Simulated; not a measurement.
This guess for InGa₃N₄ is about to be relaxed.

```
CELL_PARAMETERS angstrom
3.50985 0.00000 0.00000
0.00000 3.50985 0.00000
0.00000 0.00000 9.92735
ATOMIC_POSITIONS crystal
In 0.00000 0.00000 0.00000
Ga 0.50000 0.50000 0.25000
Ga 0.00000 0.00000 0.50000
Ga 0.50000 0.50000 0.75000
N 0.50000 0.00000 0.12500
N 0.00000 0.50000 0.37500
N 0.50000 0.00000 0.62500
N 0.00000 0.50000 0.87500
```

All numbers below come from DFT PBE, scalar-relativistic, plane waves, PAW. Cutoff 420 eV, Gaussian smearing, Γ-centred meshes. Cell and atoms relax first on a coarse mesh and then on a converged one. In between, the cell is made exact in the group found at 0.06 Å. The steps can't lower the symmetry of their start. No spin polarisation in the relaxation; trial moments died out in a coarse test.

A guess keeps its type if space group and coordination stay and the shape of the cell changes little (axis ratios within about 15 %, angles within 6°); the volume may change.

Task: Does this structure survive the relaxation?

Result: It keeps its type. The symmetry stays P-4m2 (No. 115). The volume per atom shrinks by 16.6 %, from 15.3 to 12.7 Å³. The shortest distance goes from 2.15 Å (Ga–N and In–N) to 1.98 Å (Ga–N). The ratio c/a of the conventional cell changes by a factor of 1.01. Counting neighbours within 15 % of an atom's shortest distance, the start has Ga 4, In 4, N 4 and the end Ga 4, In 4, N 4.

Formation energies are uncorrected and refer to the elements' standard structures at the same level (N₂ as a molecule).

Task: At what energy does it end?

Result: −0.262 eV/atom. It lies below the elements, which doesn't yet make it stable against other compounds or structures.

The last run used an 8×8×4 mesh (in the run's order of axes) for its 8-atom cell and Gaussian smearing of 0.02 eV. Symmetry constrained the relaxation, so the result can be a saddle point.

Wall-clock times with 8 atoms in the input, where recorded: PBE single point (2 runs), 16 to 56 s each; PBE cell relaxation (2 runs), 1.8 to 2 min each. They ran on one thread of Intel Xeon at 2.5 GHz (Skylake/Cascade Lake). Launch command: `dft run input.yaml --threads 1 --pin off --max-ram 2560MiB --backend cpu --events-out ev --progress --plain --runs-dir out`. This isn't a like-for-like benchmark. The hosts were shared with other jobs. The program was a development build.
